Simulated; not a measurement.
A generator proposed this cell of TiAl5N6.

```
Ti Al N
1.0
     3.31154    0.00000    0.00000
     0.00000    3.31154    0.00000
     0.00000    0.00000   14.04966
Ti Al N
1 5 6
Direct
  0.00000 0.00000 0.00000
  0.50000 0.50000 0.16667
  0.00000 0.00000 0.33333
  0.50000 0.50000 0.50000
  0.00000 0.00000 0.66667
  0.50000 0.50000 0.83333
  0.00000 0.00000 0.16667
  0.50000 0.50000 0.33333
  0.00000 0.00000 0.50000
  0.50000 0.50000 0.66667
  0.00000 0.00000 0.83333
  0.50000 0.50000 0.00000
```

All numbers below come from DFT PBE, scalar-relativistic, plane waves, PAW. Settings: cutoff 420 eV, Γ-centred mesh 6×6×2 on the computed 12-atom cell, Gaussian smearing of 0.10 eV; collinear spin from starting moments 1.0 0.0 0.0 0.0 0.0 0.0 0.0 0.0 0.0 0.0 0.0 0.0 μB.

Formation energies are uncorrected and refer to the elements' standard structures at the same level (N₂ as a molecule).

**Question.** What does a single point on this coarse mesh give?

**Answer.** The pressure is -42.4 GPa (the mean over three directions, positive in compression), the largest force is 0.26 eV/Å, and the energy is −0.43 eV/atom against the elements. The shortest distance is 2.34 Å.

**Question.** How much does it gain on relaxing, and where does it end?

**Answer.** Relaxing gains about 0.79 eV/atom (the start's value is from the coarse mesh, so the gain is rough) in 15 ionic steps and ends at −1.22 eV/atom on the finer mesh. The symmetry stays P4/mmm (No. 123). The volume per atom shrinks by 32.3 %, from 12.8 to 8.7 Å³. The shortest distance goes from 2.34 Å (Al–N and Ti–N) to 2.02 Å (Al–N). Conventional cell: a = 2.897 Å, c = 12.427 Å. Around Ti lie 6 N at 2.05–2.17 Å, 4 Ti at 2.90 Å and 8 Al at 2.97 Å; Al on a site of symmetry 4mm is surrounded by 6 N at 2.04–2.15 Å, 8 Al at 2.89–2.90 Å and 4 Ti at 2.97 Å; N on a site of symmetry 4mm has 5 Al at 2.02–2.05 Å and 1 Ti at 2.17 Å; 5 more sites not described.

The last run used a 14×14×4 mesh (in the run's order of axes) for its 12-atom cell and Gaussian smearing of 0.10 eV. The relaxation can't lower the symmetry of the start. A structure relaxed within its symmetry needn't be a true minimum.

Wall-clock times with 12 atoms in the input, where recorded: PBE single point, 34 s; PBE cell relaxation (2 runs), 3.1 to 3.4 min each. They ran on one thread of Arm Neoverse V2. Launch command: `dft run input.yaml --threads 1 --pin off --max-ram 2560MiB --backend cpu --events-out ev --progress --plain --runs-dir out`. This isn't a like-for-like benchmark. The hosts were shared, and the program was a development build.
